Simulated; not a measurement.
These are results of DFT PBE, scalar-relativistic, plane waves, PAW, and for the lanthanide a 4f-in-core norm-conserving potential, in the program, not measurements. Cutoff 690 eV, Γ-centred meshes of about 0.25 Å⁻¹ or finer for metals and 0.3 Å⁻¹ for insulators (2π included), Gaussian smearing. No spin polarisation.

Relaxed structures of TbW, with energies over the first row. Coordination counts all near atoms (those within 1.25 times the shortest distance at each site; a slash parts the counts of unlike sites).

```tsv
#	form	sites	V (Å³/atom)	coordination	ΔE (meV/atom)
1	R-3m	Tb 3a, 6c; W 9d	22.3	Tb 12/16, W 10	0
2	Cmmm	Tb 4i; W 4h	23.0	Tb 13, W 1	153
```

A further structure, relaxed alike:

```
Tb W
1.0
     2.49636   -5.55802    0.00000
     2.49636    5.55802    0.00000
     0.00000    0.00000    3.50969
Tb W
2 2
Direct
  0.63712 0.36288 0.25000
  0.36288 0.63712 0.75000
  0.92263 0.07737 0.25000
  0.07737 0.92263 0.75000
```

Question: Where does it fall in the ranking, and at what energy?

Answer: It falls between rows 1 and 2, 51 meV/atom above row 1, with space group Cmcm (No. 63) and 24.3 Å³/atom; it is of the CrB type. Counting all near atoms, this cell has Tb 11, W 2 and row 1 has Tb 12/16, W 10. Tb has 5 W at 3.12–3.17 Å, 2 W at 3.45 Å, 4 Tb at 3.51–3.52 Å and 4 Tb at 3.95 Å; W is surrounded by 2 W at 2.46 Å, 5 Tb at 3.12–3.17 Å, 2 Tb at 3.45 Å and 2 W at 3.51 Å.

Even the lowest cell shown lies +0.42 eV/atom against the elements' standard structures at this level. These runs have no spin–orbit coupling, which can matter for W. With atoms moved at random, row 1 came back. Row 2 and the further cell had no clear such test and can be saddle points. Some structure types and database cells were kept out of the candidates from the start, so a known form may be missing.

The lanthanide is trivalent by construction, without f bands, f moments or other valences. The reference runs of the other elements, and any phases without the lanthanide, used 420 eV, which shifts energies against them by under 10 meV/atom. The lanthanide's reference is the lowest of its hcp, dhcp and fcc cells.

Wall time of the runs, where recorded: PBE cell relaxation (3 runs, 4 to 6 atoms), 49 s to 1.9 min each on one thread; PBE phonon run, 13 min on 3 threads. They ran on Intel Xeon 6975P-C (Granite Rapids). Launch command of the longest: `dft run input.yaml --threads 3 --pin off --max-ram 8448MiB --backend cpu --events-out ev --progress --plain --runs-dir out`. The times give a sense of scale, and aren't a controlled comparison. The hosts were shared with other jobs. The program was a development build.
